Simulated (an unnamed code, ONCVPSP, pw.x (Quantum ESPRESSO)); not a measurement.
**Equation-of-state test of one ONCV potential (Si)**

- Element: Si (Z = 14)
- Generator: ONCVPSP 4.0.1.1 (patched build)
- Type: optimised norm-conserving Vanderbilt (ONCV)
- Functional: PBE
- Relativity: scalar-relativistic
- Frozen core: [Ne]
- Valence charge: 4
- Reference configuration: 3s2 3p2
- Partial waves: 3s: rc 1.85 bohr, ncon 4, nbas 8, qcut 4 1/bohr, 2 projectors, debl 0.8 Ha; 3p: rc 2.20 bohr, ncon 4, nbas 7, qcut 4 1/bohr, 2 projectors, debl 3.9 Ha; d scattering state at 0.16 Ha: rc 2.05 bohr, ncon 4, nbas 8, qcut 4.1 1/bohr, 2 projectors, debl 3.1 Ha
- Local potential: polynomial inside 1.70 bohr (lpopt 5, dvloc0 3 Ha)
- Core correction: Teter function, fcfact 4, rcfact 1.1

Atomic tests: cutoffs needed: 7.2 Ha and 23 Ha (the cutoffs (Ha) at which the residual kinetic energy of the hardest occupied pseudo-wave falls to 1 and 0.1 mHa per electron) The cutoffs count occupied waves only; projector 2 of the d channel, the hardest unoccupied one, needs 64 Ha at the loose tolerance.; ghost test: no bound ghost flagged; no localised positive-energy state flagged; largest excitation error: +67 meV (all-electron minus pseudo) for 3s1 3p0, out of 4 test configurations.

Crystal test: diamond Si in pw.x 7.5, no spin, 8³ k-points, Fermi–Dirac smearing 0.01 Ry, cutoffs 55/220 Ry. The reference is all-electron LAPW (unnamed code) with the same functional, mesh and smearing; V0 and B0 come from Birch–Murnaghan fits to the pressures at five volumes. Errors are pseudo minus all-electron; Δ is the rms difference of the E(V) curves that follow from these fits, minima aligned, over ±6 % about the mean V0. Mesh and smearing are coarse, so the numbers serve the comparison and aren't converged zero-temperature values; the lattice is a test structure that the element need not adopt.

```csv
V (Å³/atom),P all-electron (GPa),P pseudo (GPa)
19.440,5.01,5.24
19.951,2.31,2.55
20.463,-0.05,0.19
20.975,-2.12,-1.88
21.486,-3.93,-3.69
```

All-electron: a0 = 5.469 Å (V0 = 20.45 Å³/atom), B0 = 88.5 GPa.

Pseudopotential: mean pressure error (GPa): +0.24; a0 (Å): 5.474; a0 error (%): +0.09; B0 error (%): -1.2; Δ (meV/atom): 1.1.

At the middle volume, how do free energy and pressure move when the wave cutoff is lowered (ecutrho kept at four times it)?

```tsv
cutoff (Ry)	shift of F (meV/atom)	shift of P (GPa)
25	+8.9	-0.01
33	+4.1	+0.02
44	+2.6	+0.02
```

The run at the middle volume (29 k-points, 6 iterations) took about 15 s on one core of a shared host (Neoverse-N1, 64 threads, 124 GiB, load 55).
